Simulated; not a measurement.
Computed with DFT PBE, scalar-relativistic, plane waves, PAW. Several structures of MgZn2TeS2 were relaxed, and the powder pattern of one of them was computed from 10° to 70° in 2θ (λ = 1.5406 Å; lines under 1 % are left out).

Cu Kα1 powder pattern (kinematic, no thermal factors).
2θ (°) (relative intensity): 15.98 (24), 23.14 (2), 24.36 (62), 24.80 (100), 29.64 (22), 32.29 (3), 33.62 (59), 36.53 (62), 37.01 (45), 37.35 (58), 37.43 (6), 40.55 (5), 41.14 (4), 41.95 (27), 44.11 (1), 47.31 (2), 49.31 (2), 49.92 (1), 50.86 (35), 51.12 (46), 52.98 (41), 53.01 (5), 53.66 (4), 55.02 (11), 55.96 (5), 57.68 (3), 59.47 (5), 59.68 (9), 61.01 (2), 61.54 (2), 62.03 (13), 62.21 (3), 63.22 (2), 64.26 (6), 66.92 (10), 67.58 (7)

Task: Which structure gives it?
A.

```
Mg Zn Te S
1.0
     3.77901    0.00000    0.00000
     0.00000    3.77901    0.00000
     0.00000    0.00000   10.98701
Mg Zn Te S
1 2 1 2
Direct
  0.00000 0.00000 0.00000
  0.50000 0.00000 0.58993
  0.00000 0.50000 0.41007
  0.50000 0.50000 0.00000
  0.50000 0.00000 0.37656
  0.00000 0.50000 0.62344
```

B.

```
Mg Zn Te S
1.0
     4.85401    0.00000    0.00000
     0.00000    5.32703    0.00000
     0.00000    0.00000    5.53991
Mg Zn Te S
1 2 1 2
Cartesian
  2.4270 2.6635 2.7700
  0.0000 0.0000 1.4143
  0.0000 0.0000 4.1256
  2.4270 2.6635 0.0000
  0.0000 2.6635 2.7700
  2.4270 0.0000 0.0000
```

C.

```
Mg Zn Te S
1.0
     3.78078    0.00000    0.00000
    -1.89039    3.27425    0.00000
     0.00000    0.00000    9.44761
Mg Zn Te S
1 2 1 2
Direct
  0.00000 0.00000 0.00000
  0.66667 0.33333 0.69267
  0.33333 0.66667 0.30733
  0.00000 0.00000 0.50000
  0.66667 0.33333 0.15932
  0.33333 0.66667 0.84068
```

Result: B. Its strongest line, at 2θ = 24.80°, has d = λ/(2 sin θ) = 3.588 Å and is the (1 1 0) reflection of the conventional Pmmm cell with a = 4.854 Å, b = 5.327 Å, c = 5.540 Å. The others have their strongest lines at 34.5° (A); 33.3° (C).

The cells needn't be stable.
